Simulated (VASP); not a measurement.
## CsBr (zincblende), r²SCAN single-point calculation: VASP's output and the unnamed code's

POSCAR

```
Cs Br
 1.0000000000000000
     0.0000000000000000    4.0917654565287211    4.0917654565287211
     4.0917654565287211    0.0000000000000000    4.0917654565287211
     4.0917654565287211    4.0917654565287211    0.0000000000000000
 Cs  Br
   1   1
Cartesian
  0.0000000000000000  0.0000000000000000 -0.0000000000000000
  2.0458827282643606  2.0458827282643606  2.0458827282643606
```

VASP ran with the recommended PBE PAW datasets (16 valence electrons in the cell).

From OUTCAR

```
k-points           NKPTS =     16   k-points in BZ     NKDIM =     16   number of bands    NBANDS=     15

   NELECT =      16.0000    total number of electrons

   dimension x,y,z NGX =    48 NGY =   48 NGZ =   48
   dimension x,y,z NGXF=    96 NGYF=   96 NGZF=   96

  energy-cutoff  :      520.00
  volume of cell :      137.01
      direct lattice vectors                 reciprocal lattice vectors
     0.000000000  4.091765457  4.091765457    -0.122196642  0.122196642  0.122196642
     4.091765457  0.000000000  4.091765457     0.122196642 -0.122196642  0.122196642
     4.091765457  4.091765457  0.000000000     0.122196642  0.122196642 -0.122196642

 k-points in reciprocal lattice and weights: KPOINTS created by Atomic Simulation Env
   0.00000000  0.00000000  0.00000000       0.005
   0.16666667  0.00000000  0.00000000       0.037
   0.33333333  0.00000000  0.00000000       0.037
   0.50000000  0.00000000  0.00000000       0.019
   0.16666667  0.16666667  0.00000000       0.028
   0.33333333  0.16666667  0.00000000       0.111
   0.50000000  0.16666667  0.00000000       0.111
  -0.33333333  0.16666667  0.00000000       0.111
   ...

 E-fermi :  -2.9996

 k-point     1 :       0.0000    0.0000    0.0000
  band No.  band energies     occupation
      1     -23.1920      2.00000
      2     -15.4013      2.00000
      3      -9.6369      2.00000
      4      -9.6369      2.00000
      5      -9.6369      2.00000
      6      -3.2582      2.00000
      7      -3.2582      2.00000
      8      -3.2582      2.00000
      9       1.4757      0.00000
     10       4.7069      0.00000
     11       4.7069      0.00000
     12       5.5409      0.00000
     13       5.5409      0.00000
     14       5.5409      0.00000
     15       7.4683      0.00000

 k-point     2 :       0.1667    0.0000    0.0000
  band No.  band energies     occupation
      1     -23.1904      2.00000
      2     -15.4104      2.00000
      3      -9.6428      2.00000
      4      -9.6428      2.00000
      5      -9.6359      2.00000
      6      -3.2733      2.00000
      7      -3.2378      2.00000
      8      -3.2378      2.00000
      9       1.8164      0.00000
     10       4.5003      0.00000
     11       4.5003      0.00000
     12       5.2248      0.00000
     13       5.8711      0.00000
     14       5.8711      0.00000
     15       6.5339      0.00000

 k-point     3 :       0.3333    0.0000    0.0000
  band No.  band energies     occupation
      1     -23.1871      2.00000
      2     -15.4283      2.00000
      3      -9.6546      2.00000
      4      -9.6546      2.00000
      5      -9.6353      2.00000
      6      -3.2806      2.00000
      7      -3.1979      2.00000
      8      -3.1979      2.00000
      9       2.5937      0.00000
     10       4.4202      0.00000
     11       4.4202      0.00000
     12       4.4313      0.00000
     13       5.8751      0.00000
     14       5.8751      0.00000
     15       6.0099      0.00000

 k-point     4 :       0.5000    0.0000    0.0000
  band No.  band energies     occupation
      1     -23.1855      2.00000
      2     -15.4373      2.00000
      3      -9.6605      2.00000
      4      -9.6605      2.00000
      5      -9.6356      2.00000
      6      -3.2736      2.00000
      7      -3.1784      2.00000
      8      -3.1784      2.00000
      9       3.2533      0.00000
     10       3.6740      0.00000
     11       4.4924      0.00000
     12       4.4924      0.00000
     13       5.6522      0.00000
     14       5.6522      0.00000
     15       6.5057      0.00000

 k-point     5 :       0.1667    0.1667    0.0000
  band No.  band energies     occupation
      1     -23.1898      2.00000
      2     -15.4134      2.00000
      3      -9.6513      2.00000
      4      -9.6513      2.00000
      5      -9.6224      2.00000
      6      -3.3112      2.00000
      7      -3.2141      2.00000
      8      -3.2141      2.00000
      9       1.9351      0.00000
     10       4.0056      0.00000
     11       4.8981      0.00000
     12       5.6031      0.00000
     13       5.7118      0.00000
     14       5.7118      0.00000
     15       6.9271      0.00000

 k-point     6 :       0.3333    0.1667    0.0000
  band No.  band energies     occupation
      1     -23.1871      2.00000
      2     -15.4283      2.00000
      3      -9.6717      2.00000
      4      -9.6643      2.00000
      5      -9.6077      2.00000
      6      -3.3286      2.00000
      7      -3.1788      2.00000
      8      -3.1715      2.00000
      9       2.5617      0.00000
     10       3.7242      0.00000
     11       4.8910      0.00000
     12       4.9541      0.00000
     13       5.8202      0.00000
     14       5.9576      0.00000
     15       6.3575      0.00000

 ...

  Total       -0.0281839     -0.0281839     -0.0281839      0.0000000     -0.0000000     -0.0000000
  in kB       -0.3295712     -0.3295712     -0.3295712      0.0000000     -0.0000000     -0.0000000
  external PRESSURE =      -0.3295712 kB  Pullay stress =       0.0000000 kB

 POSITION                                       TOTAL-FORCE (eV/Angst)
 -----------------------------------------------------------------------------------
      0.00000      0.00000      0.00000         0.000000      0.000000     -0.000000
      2.04588      2.04588      2.04588        -0.000000     -0.000000      0.000000
 -----------------------------------------------------------------------------------
    total drift:                                0.000000      0.000000      0.000000

  FREE ENERGIE OF THE ION-ELECTRON SYSTEM (eV)
  ---------------------------------------------------
  free  energy   TOTEN  =       -42.0568055907 eV

  energy  without entropy=      -42.0568055907  energy(sigma->0) =      -42.05680559
```

Datasets and cutoffs are each program's own. VASP's cell holds 16 valence electrons and the unnamed code's 16. The unnamed code's stress includes a Pulay correction; VASP's doesn't.

What does the unnamed code give for the same cell and level of theory?

gap between bands v and c 4.56 eV; least direct gap 4.74 eV; pressure 0.0 GPa.

The unnamed code printed

```
SCF 1 converged in 6 iterations: F = -8482.566385 eV  dr2 = 1.85e-10
  greatest PAW one-centre occupation: 0.912 electrons in one spin orbital (limit 2), on the Cs atom at site 0 (counted from 0), in its partial waves of l = 0
NSCF: frozen V_eff on 6 k-points
SCF converged after 6 iterations
Free energy (F): -8482.566385 eV
Harris-Foulkes:  -8482.566385 eV  (|F-HF|=1.18e-9)
Internal energy: -8482.566385 eV  (E = F + TS)
E sigma→0 (E₀):  -8482.566385 eV
Fermi energy:    -1.122710 eV
--- Per-component energies (eV) ---
  E_band       = -123.108194
  E_kinetic    = 277.095742
  E_local      = -707.433258  (includes V_loc(G=0)·N_el)
  E_nonlocal   = 99.023438
  E_hartree    = 239.804214
  E_xc         = -414.276733
  E_vxc        = -254.172085  (∫ρ·V_xc dr)
  E_paw        = -7363.388075  (= ΣΔE_a)
  E_vpaw       = -30.310384  (= ΣTr[D̂ρ^β])
  E_aug_tail   = -0.000000  (compensation charges beyond the density's cutoff)
  E_vtau       = 13.079869  (kinetic-family band-sum trace: ∫τ·v_τ [+ j·A + Jᵃ·Aᵃ] dr)
  E_ewald      = -613.283398
  E_core_change = -0.108314  (= ΣΔE_core)
  E_smearing   = -0.000000  (= −TS)
  E_closure    = 0.000000  (closes the sum)
  Σ components = -8482.566385   (vs F -8482.566385, Δ=0.00e0)
--- Forces (eV/Å), atoms counted from 1 ---
  atom   1  Cs     0.00000000     0.00000000    -0.00000000
  atom   2  Br    -0.00000000     0.00000000    -0.00000000
  max |Σ_I F_I| component: 1.39e-17 eV/Å
--- Stress (GPa, compression-positive) ---
       -0.047442      -0.000000      -0.000000
       -0.000000      -0.047442       0.000000
       -0.000000       0.000000      -0.047442
  P = ⅓ Tr σ = -0.0474 GPa (-0.474 kbar)
--- Band table (eV; the first three rows and the last of 16) ---
  k-point 0: bands = ["-21.2228", "-13.4351", "-7.6828", "-7.6828", "-7.6828", "-1.3054", "-1.3054", "-1.3054", "3.4335", "6.6629", "6.6629", "7.4820"]
  k-point 1: bands = ["-21.2212", "-13.4442", "-7.6888", "-7.6888", "-7.6818", "-1.3207", "-1.2851", "-1.2851", "3.7734", "6.4531", "6.4531", "7.1678"]
  k-point 2: bands = ["-21.2180", "-13.4621", "-7.7006", "-7.7006", "-7.6810", "-1.3283", "-1.2453", "-1.2453", "4.5488", "6.3717", "6.3717", "6.3794"]
  k-point 15: bands = ["-21.2142", "-13.4827", "-7.7556", "-7.7406", "-7.6106", "-1.4010", "-1.1901", "-1.1227", "4.9728", "5.3932", "7.1695", "7.4063"]
```

The r2SCAN single point behind this (2 atoms in its input) took 3.9 min on one MPI rank of Intel Xeon Platinum 8488C. Command: `mpirun -np 1 vasp_std`. The host was shared with other jobs, which can slow a run.
